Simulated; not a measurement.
**CaSi$_{2}$Pd$_{2}$: reading a single point**

```xyz
5
Lattice="0.0000 4.2559 0.0000 4.2559 0.0000 0.0000 2.1279 2.1279 -4.9357" Properties=species:S:1:pos:R:3 pbc="T T T"
Ca    0.0000    0.0000    0.0000
Pd    2.1279    4.2559   -2.4678
Pd    4.2559    2.1279   -2.4678
Si    2.1279    2.1279   -1.3622
Si    4.2559    4.2559   -3.5734
```

Method: PBE, no spin polarisation; PAW, plane waves to 420 eV, 9×9×9 Γ-centred mesh, fermi-dirac occupations (width 0.1 eV), atoms fixed.

**Charges.** Bader charges in e: Ca +1.39, Si +0.22, Pd -0.91. In the mean Ca gives up most and Pd takes most.
**Formation energy.** -0.74 eV an atom against the elements' usual phases (free molecules for gases, crystals otherwise, with no correction for O₂ or N₂), so it is bound against them; other compounds may still compete. Relaxing would lower it.
**Electronic structure.** It is a metal, with about 2.4 states/eV a cell as the mean within 0.25 eV of the Fermi level, mostly Si p (52 %) and Pd d (24 %).
**Forces.** The largest is on Si4 (and as large on other atoms): 1.59 eV/Å, components (0.00, 0.00, 1.59). It makes 117° with the line to a nearest neighbour, Pd2 at 2.40 Å.

Origin: a known structure type with other elements, at an estimated volume, so it need not be a known compound. Caveats: atoms or cell far from equilibrium.

The run behind this (5 atoms in its input) needed 54 s of wall time on one thread (processor not recorded). The program was a development build.
